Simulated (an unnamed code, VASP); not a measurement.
# One calculation of Pt, two programs

```
Pt
1.0
     0.00000    2.73141    2.73141
     2.73141    0.00000    2.73141
     2.73141    2.73141    0.00000
Pt
2
Direct
  0.12500 0.12500 0.12500
  0.87500 0.87500 0.87500
```

The cell was built by a generator and needn't be a form met in nature.

Alike in both runs: task relaxation of cell and atoms; functional RPBE; k mesh 10 × 10 × 10; occupations fermi-dirac, width 0.1 eV; no spin polarisation.

|  | VASP | unnamed code |
| --- | --- | --- |
| version | VASP 6.6.1 | unnamed code |
| potentials or method | VASP PAW PBE potentials, release 64 (Pt) | plane waves (420 eV) with PAW, scalar-relativistic |
| plane-wave cutoff (eV) | 600 | 420 |
| valence electrons in the cell | 20 | 36 |

The unnamed code gave:

- relaxed volume (Å³/atom): 24.76
- relaxed cell length with the largest relative difference (Å): 4.122
- energy change over the relaxation (meV/atom): -375

Q: What did VASP give for the same quantities?

A: Relaxed volume (Å³/atom): 24.68; relaxed cell length with the largest relative difference (Å): 4.117; energy change over the relaxation (meV/atom): -358.

The two sets of potentials don't hold the same shells in valence.

Caveats: the volume moved by over 15 % (VASP); the PAW data sets were made with another functional, which shifts forces and pressure a little (VASP). Spin-orbit coupling is left out, which matters for the levels of Pt.

How long it took:

- unnamed code: 7.7 s of wall time on 2 threads of an Arm Neoverse V1.

Each time is that of a single run on a shared host, so it is rough. The unnamed code's time covers its whole relaxation, of 7 steps. The unnamed code was a development build. These times show the scale of the cost.
